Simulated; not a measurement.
This is a single-point calculation with the program on InBAs₂, ordered on the zincblende lattice (P-4m2) with 4 atoms a cell; the level of theory is HSE06. The cell was relaxed with r2SCAN and then strained (uniaxial -2.1 % along z, other directions held), with the atoms relaxed again with r2SCAN; k points keep the names of the unstrained zone.

Input (YAML):
```yaml
crystal:
  lattice:
    - [3.7578726037, 0.0, 0.0]
    - [0.0, 3.7578726037, 0.0]
    - [0.0, 0.0, 5.6387821772]
  atoms:
    - { symbol: B, position: [0.0, 0.0, 0.0] }
    - { symbol: As, position: [0.0, 0.5, 0.194073967] }
    - { symbol: In, position: [0.5, 0.5, 0.5] }
    - { symbol: As, position: [0.5, 0.0, 0.805926033] }
kpoints:
  mp_grid: { grid: [6, 6, 4] }
  band_path:
    path:
      - [0.0, 0.0, 0.0]
      - [0.0, 0.5, 0.0]
      - [0.5, 0.5, 0.0]
      - [0.0, 0.0, 0.5]
      - [0.0, 0.5, 0.5]
      - [0.5, 0.5, 0.5]
    npoints: 1
hamiltonian:
  xc: hse06
scf:
  occupations: { method: fermi_dirac, width: 0.02 }
  n_extra_bands: 5
output:
  forces: true
  stress: true
  eigenvalues: true
```

Run as `dft run input.yaml --threads 4 --pin off --max-ram 3686MiB --backend cpu --events-out ev --progress --plain --runs-dir out`. It took 57 s on 4 threads of Intel(R) Xeon(R) 6975P-C (Granite Rapids), on a shared host; peak host memory 2.8 GiB.

Question: Predict the output.

Answer: The output, standing remarks left out:
```
Functional definition: HSE06
Crystal: 4 atoms, lattice volume = 79.629 Å³
Basis set: ecut = 420 eV, 1547 PW (Γ)
Bands: 28, of which v1, the nominal top of the filled ones, is band 23 counted from 1 (22 counted from 0)
Symmetry: 8 space group operations
Space group: P-4m2 (ITA 115)
k-points: 30 of 144 (time reversal used)
[warm-up without exact exchange]
SCF 1 converged in 9 iterations: F = -15465.189389 eV  dr2 = 3.27e-10
[exact exchange on]
Exchange kernel: α = 0.2500, screened, ω = 0.2079 Å⁻¹, Wigner–Seitz truncation, v(0) = 1046.5565 eV·Å³, q-mesh 6×6×4
SCF 2 stopped early in 8 iterations: F = -15471.710338 eV  dr2 = 1.04e-6
hybrid outer 1: dexx = +1.578e-2 eV, tail = 1.06e-4 eV
SCF 3 converged in 7 iterations: F = -15471.710792 eV  dr2 = 8.75e-11
hybrid outer 2: dexx = +1.109e-6 eV, tail = 3.21e-8 eV, Δε = 1.79e-3 eV, ΔF = 5.72e-3 eV/Å
Free energy (F): -15471.710792 eV
Fermi energy:    10.107008 eV
--- Per-component energies (eV) ---
  E_band       = -616.092452
  E_kinetic    = 494.836181
  E_local      = -4848.959527
  E_nonlocal   = -962.821065
  E_hartree    = 2478.501916
  E_xc         = -324.667625
  E_vxc        = -237.080315
  E_exx        = -159.924017
  E_paw        = -7830.986309
  E_vpaw       = 300.775520
  E_ewald      = -4316.668571
  E_core_change = -1.021816
--- Forces (eV/Å), atoms counted from 1 ---
  atom   1  B       0.00000      0.00000      0.00000
  atom   2  As      0.00000      0.00000    -0.04059
  atom   3  In      0.00000      0.00000      0.00000
  atom   4  As      0.00000      0.00000      0.04059
--- Stress (GPa, compression-positive) ---
        0.682280       0.000000       0.000000
        0.000000       0.682280       0.000000
        0.000000       0.000000       3.045569
  P = ⅓ Tr σ = 1.4700 GPa (14.700 kbar)
--- Band table (eV; the first three rows and the last of 30) ---
  k-point 0: bands = […, 1.1925, 5.2909, 5.2909, 8.7475, 9.8153, 9.8153, 10.4096, 10.8037, 12.2684, 13.6162, …]
  k-point 1: bands = […, 2.3740, 5.4466, 5.4466, 7.0733, 9.1751, 9.1751, 10.7452, 11.1304, 13.0424, 14.3076, …]
  k-point 2: bands = […, 4.5956, 4.6714, 5.6342, 5.6342, 8.6285, 8.6285, 10.7866, 11.3168, 13.7741, 15.0008, …]
  k-point 29: bands = […, 0.1812, 3.4077, 4.5136, 4.8465, 4.9965, 4.9965, 14.2966, 14.2966, 14.8034, 15.1099, …]
```
The trailing digits, and the zero of the energies, depend on the potentials and thresholds.

The rows of the band table are 0: (0, 0, 0) = Γ, 1: (0, 0, 1/4), 2: (0, 0, -1/2) = Z, 29: (-1/2, -1/2, -1/2) = A.

Levels at the listed points, from bands.tsv (eV from the Fermi energy, bands near the gap, counted from 0):
```tsv
# k_distance	band_18	band_19	band_20	band_21	band_22	band_23	band_24	band_25	band_26
# fermi_ev = 10.106997
# [0, 0, 0] at k_distance = 0.000000
# [0, 0.5, 0] at k_distance = 0.836003
# [0.5, 0.5, 0] at k_distance = 1.672006
# [0, 0, 0.5] at k_distance = 2.978990
# [0, 0.5, 0.5] at k_distance = 3.814993
# [0.5, 0.5, 0.5] at k_distance = 4.650996
# levels_relative_to = fermi_ev
0.000	-4.816	-4.816	-1.360	-0.292	-0.292	0.303	0.697	2.161	3.509
0.836	-6.502	-5.829	-4.612	-3.790	-1.199	1.383	4.087	4.115	4.844
1.672	-7.482	-4.931	-4.387	-4.387	-3.624	0.660	0.968	0.968	1.971
2.979	-5.436	-4.473	-4.473	-1.479	-1.479	0.680	1.210	3.667	4.894
3.815	-8.451	-3.776	-2.482	-2.461	-1.027	0.298	1.364	3.093	4.713
4.651	-6.699	-5.593	-5.261	-5.110	-5.110	4.190	4.190	4.696	5.003
```
In order the rows are Γ, X, M, Z, R, A.

HSE06 gives an indirect gap of 0.590 eV, from Γ to R; the least direct gap is 0.594 eV at Γ. Least and direct gap differ so little that the kind isn't settled. With the atoms held, the mean pressure is +1.5 GPa (compression positive). The stress of a hybrid is loosely converged here. The largest force is 0.04 eV/Å.

No spin polarisation and no zero-point or thermal motion; the cell was built from a prototype and may be hypothetical.

Spin-orbit coupling is left out, which matters wherever the heavy atoms make up the band edges.

The meshes of the hybrids are coarse, so their gaps aren't converged to the digits shown.
